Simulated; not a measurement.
**FeP, relaxed from a rocksalt start to space group I4/mmm (read at 0.02 Å)**

Computed with an electronic-structure code (plane waves, PAW, 500 eV cutoff): r²SCAN, scalar-relativistic, collinear spin, 12×12×6 k-mesh, Gaussian smearing of 0.05 eV. The datasets are the program's generated set soft_2.

```yaml
crystal:
  lattice:
    - [0.00000, 2.40051, 2.40051]
    - [4.76235, 2.40051, 2.40051]
    - [4.76235, 4.80101, 0.00000]
  atoms:
    - { symbol: Fe, position: [0.50000, 0.50000, 0.00000] }
    - { symbol: P, position: [0.00000, 0.00000, 0.00000] }
    - { symbol: Fe, position: [0.50000, 0.50000, 0.50000] }
    - { symbol: P, position: [0.00000, 0.00000, 0.50000] }
```

This is a trial structure; measured cells of the compound in the Crystallography Open Database are in space groups Pna21, Pnma.

Magnetic state: antiferromagnetic, site spin moments Fe 2.71, -2.71; P -0.05, 0.05 μB.

The cell is relaxed to zero pressure at this level.

The cell has space group I4/mmm (read at 0.01 Å). In it the stress is 0.06, -0.04, -0.04, 0.00, 0.00, 0.00 GPa, so the shape isn't fully relaxed, and the largest force component 0.000 eV/Å. Each change below starts from this cell, without further relaxation. Stress is in GPa, positive in compression, in the order xx, yy, zz, yz, xz, xy; energies are counted from the cell above and are free energies with the smearing's entropy, which match forces and stress in a metal.

Task: What happens when atom 1 (Fe) is moved by 0.02 Å along z?

Result: The energy changes by 0.6 meV per cell, and the force on it along the shift is -0.056 eV/Å (−F/u = 2.80 eV/Å²). Stress: 0.05, -0.03, 0.00, 0.00, 0.00, 0.00.
| atom | Fx (eV/Å) | Fy | Fz |
| --- | --- | --- | --- |
| Fe1 | 0.000 | 0.000 | -0.056 |
| P2 | 0.000 | 0.000 | -0.007 |
| Fe3 | 0.000 | 0.000 | -0.007 |
| P4 | 0.000 | 0.000 | 0.070 |

Task: A single strain component, atoms carried along, gave the stress 0.27, 0.41, 2.53, 0.00, 0.00, 0.00. Which component, and about how large?

Result: An engineering strain of -1 % in zz; the energy changes by 4.2 meV per cell.

The run wasn't fully tested for a lower electronic state. Site moments are of spin, integrated over atomic spheres.

Time and hardware: 3 timed runs behind this (inputs of 4 atoms) took 49 s to 1.7 min of wall time each, on 2 threads of Arm Neoverse V2. Launch command: `dft run input.yaml --threads 2 --pin off --max-ram 2662MiB --backend cpu --events-out ev --progress --plain --runs-dir out`. The hosts were shared, and the program was a development build.
